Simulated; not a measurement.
What a trial cell of SiBr5 relaxes into

All numbers below come from DFT PBE, scalar-relativistic, plane waves, PAW. Cutoff 420 eV, Gaussian smearing, Γ-centred meshes. Cell and atoms relax first on a coarse mesh, the cell is then made exact in the group found at 0.06 to 0.08 Å, and last on a converged mesh; the steps can't lower the symmetry of their start. No spin polarisation.

This trial cell of SiBr5 was written down by chemical analogy (P-43m, No. 215). Its size is a guess.

```yaml
crystal:
  lattice:
    - [5.62000, 0.00000, 0.00000]
    - [0.00000, 5.62000, 0.00000]
    - [0.00000, 0.00000, 5.62000]
  atoms:
    - { symbol: Si, position: [0.00000, 0.00000, 0.00000] }
    - { symbol: Br, position: [0.77400, 0.77400, 0.22600] }
    - { symbol: Br, position: [0.77400, 0.22600, 0.77400] }
    - { symbol: Br, position: [0.22600, 0.77400, 0.77400] }
    - { symbol: Br, position: [0.22600, 0.22600, 0.22600] }
    - { symbol: Br, position: [0.50000, 0.50000, 0.50000] }
```

The zero of energy is the elements' standard structures at the same level; no fitted shifts are applied. The references include crystalline Br.

**Question.** Where does the relaxation end?

**Answer.** The symmetry stays P-43m (No. 215). The volume per atom grows by 52.4 %, from 29.6 to 45.1 Å³. The shortest distance goes from 2.20 Å (Si–Br) to 2.22 Å (Si–Br). Conventional cell: a = 6.467 Å. Around Si lie 4 Br at 2.22 Å; around Br on a site of symmetry 3m lie 1 Si at 2.22 Å and 1 Br at 3.38 Å; Br on a site of symmetry -43m is surrounded by 4 Br at 3.38 Å (long against covalent radii, as for large ions).

```
CELL_PARAMETERS angstrom
6.46698 0.00000 0.00000
0.00000 6.46698 0.00000
0.00000 0.00000 6.46698
ATOMIC_POSITIONS crystal
Si 0.00000 0.00000 0.00000
Br 0.80153 0.80153 0.19847
Br 0.80153 0.19847 0.80153
Br 0.19847 0.80153 0.80153
Br 0.19847 0.19847 0.19847
Br 0.50000 0.50000 0.50000
```

**Question.** How does it come out in energy, and is it a metal?

**Answer.** The formation energy is −0.47 eV/atom and the gap on the 6×6×6 mesh of the 6-atom cell is 0 eV (a metal).

The last run used Gaussian smearing of 0.10 eV. Weakly bound directions are ill-defined at this level, which has no dispersion term. An odd number of electrons in the primitive cell allows no gap without spin; a larger cell or a magnetic state could open one. The cell is a metal run without spin; a magnetic state may lie lower. The reference form of Br is held partly by dispersion forces, which this level lacks. A structure relaxed within its symmetry needn't be a true minimum. Another cell of the same search, in P-3m1, lies 200 meV/atom lower, so this cell isn't the stable form at this level.

Timing: 4 of the runs behind this (PBE cell relaxation; inputs of 6 to 12 atoms) took 28 s to 4.2 min of wall time each, on one thread of Intel Xeon at 2.5 GHz (Skylake/Cascade Lake). Launch command: `dft run input.yaml --threads 1 --pin off --max-ram 2560MiB --backend cpu --events-out ev --progress --plain --runs-dir out`. The hosts were shared with other jobs. The program was a development build.
